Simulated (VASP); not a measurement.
Input of a VASP 6.6.1 run:

INCAR

```
SYSTEM = Ti7N8
PREC = Accurate
ENCUT = 600
EDIFF = 1E-7
ISMEAR = 1
SIGMA = 0.2
LREAL = .FALSE.
LASPH = .TRUE.
NELM = 60
ALGO = Normal
ISIF = 3
LWAVE = .FALSE.
LCHARG = .FALSE.
GGA = PE
IBRION = 2
NSW = 60
EDIFFG = -0.02
KPAR = 8
```

File KPOINTS:

```
regular mesh
0
G
  8 8 8
  0 0 0
```

File POSCAR:

```
Ti7N8
1.0
    0.0000000000      4.2400000000      4.2400000000
    4.2400000000      0.0000000000      4.2400000000
    4.2400000000      4.2400000000      0.0000000000
Ti N
7 8
Direct
    0.0000000000      0.0000000000      0.5000000000
    0.0000000000      0.5000000000      0.0000000000
    1.0000000000      0.5000000000      0.5000000000
    0.5000000000      0.0000000000      0.0000000000
    0.5000000000      1.0000000000      0.5000000000
    0.5000000000      0.5000000000      0.0000000000
    0.5000000000      0.5000000000      0.5000000000
    0.2500000000      0.2500000000      0.2500000000
    0.2500000000      0.2500000000      0.7500000000
    0.2500000000      0.7500000000      0.2500000000
    0.2500000000      0.7500000000      0.7500000000
    0.7500000000      0.2500000000      0.2500000000
    0.7500000000      0.2500000000      0.7500000000
    0.7500000000      0.7500000000      0.2500000000
    0.7500000000      0.7500000000      0.7500000000
```

Potentials or basis: VASP PAW PBE potentials, release 64 (Ti_sv, N).

Run with:

```bash
$ cat potpaw_PBE.64/Ti_sv/POTCAR potpaw_PBE.64/N/POTCAR > POTCAR
$ mpirun -np 8 vasp_std > vasp.out
```

Q: What does it give for the relaxed volume?

A: 9.98 Å³/atom.

Q: What does it give for the space group after relaxing (to 0.05 Å)?

A: Fm-3m (No. 225).

Q: What does it give for the band gap on the k mesh?

A: None (metal or under the smearing width).

Forces in eV/Å, atoms in the order of the input:
```
Ti   0.000  0.000  0.000
Ti   0.000  0.000  0.000
Ti   0.000  0.000  0.000
Ti   0.000  0.000  0.000
Ti   0.000  0.000  0.000
Ti   0.000  0.000  0.000
Ti   0.000  0.000  0.000
N    0.000  0.000  0.000
N    0.000  0.000 -0.009
N    0.000 -0.009  0.000
N    0.009  0.000  0.000
N   -0.009  0.000  0.000
N    0.000  0.009  0.000
N    0.000  0.000  0.009
N    0.000  0.000  0.000
```

Run time: the PBE cell relaxation behind this (15 atoms in its input) took 6.3 min on 8 MPI ranks of Intel Xeon Platinum 8559C (Emerald Rapids). The host was shared with other jobs, which can slow a run.
